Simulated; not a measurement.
Band structure of TiSb

```yaml
crystal:
  lattice:
    - [0.00000, 3.13150, 3.13150]
    - [3.13150, 0.00000, 3.13150]
    - [3.13150, 3.13150, 0.00000]
  atoms:
    - { symbol: Ti, position: [0.00000, 0.00000, 0.00000] }
    - { symbol: Sb, position: [0.25000, 0.25000, 0.25000] }
```

Atom numbers follow the list: Ti1, Sb2.

The structure comes from a relaxation in the same program, started in the zincblende type, and has space group F-43m. Whether it is a known phase or the ground state wasn't checked.

Spin polarisation is left out, and whether a magnetic state lies lower isn't shown here.

Spin–orbit coupling is left out, though it moves levels of the heavy atoms by tenths of an eV or more.

Level of theory: DFT, PBE, all-electron LAPW, scalar-relativistic.

Settings: a Γ-centred 9×9×9 k mesh, Fermi–Dirac smearing of 0.05 eV, basis error target 0.5 meV/atom, no spin polarisation.

Points in fractions of the reciprocal vectors of this cell: Γ (0, 0, 0), X (-0.5, -0.5, 0), U (-0.375, -0.375, 0.25), K (-0.375, 0, 0.375), L (0, 0, 0.5), W (-0.5, -0.25, 0.25). The path joins them by straight lines in the order Γ–X–U–K–Γ–L–W–X; legs that retrace an earlier one aren't tabulated. Energies are in eV from the Fermi level.

Task: Metal or insulator at this level of theory?

Result: No gap opens: metallic or semimetallic.

Task: Tabulate bands 16 to 20, counted from the lowest band of the run, along the path.

Result: 
```tsv
k (1/Å)	point	band 16	band 17	band 18	band 19	band 20
0.00	Γ	-1.96	-1.96	0.30	0.30	3.15
0.25		-1.92	-1.92	0.17	0.34	2.95
0.50		-1.81	-1.81	-0.12	0.43	2.12
0.75		-1.63	-1.63	-0.36	0.52	1.06
1.00	X	-1.53	-1.53	-0.42	0.51	0.56
1.09		-1.61	-1.54	-0.42	0.46	0.54
1.18		-1.83	-1.55	-0.41	0.42	0.48
1.27		-2.13	-1.57	-0.38	0.42	0.45
1.36	U	-2.45	-1.59	-0.33	0.36	0.53
1.51		-2.60	-1.63	-0.29	0.30	0.56
1.67		-2.70	-1.67	-0.28	0.27	0.56
1.82		-2.60	-1.63	-0.29	0.30	0.56
1.97	K	-2.45	-1.59	-0.33	0.36	0.53
2.24		-2.58	-1.66	0.12	0.18	0.79
2.50		-2.06	-1.76	0.11	0.38	1.40
2.77		-1.94	-1.90	0.22	0.30	2.68
3.04	Γ	-1.96	-1.96	0.30	0.30	3.15
3.25		-1.92	-1.92	0.27	0.27	2.73
3.47		-1.84	-1.84	0.25	0.25	1.61
3.69		-1.79	-1.79	0.33	0.33	0.74
3.91	L	-1.77	-1.77	0.41	0.41	0.44
4.08		-1.93	-1.74	0.29	0.39	0.48
4.26		-2.32	-1.69	0.02	0.34	0.53
4.44		-2.70	-1.67	-0.28	0.27	0.56
4.61	W	-2.83	-1.70	-0.41	0.23	0.56
4.74		-2.43	-1.68	-0.41	0.24	0.56
4.87		-2.01	-1.62	-0.42	0.30	0.55
4.99		-1.67	-1.56	-0.42	0.41	0.55
5.12	X	-1.53	-1.53	-0.42	0.51	0.56
```

Time and hardware: the run behind this (2 atoms in its input) took 28 s on one thread (processor not recorded). Launch command: `dft run input.yaml --threads 1 --pin off --max-ram 2048MiB --backend cpu --events-out ev --progress --plain --runs-dir out`. The program was a development build.
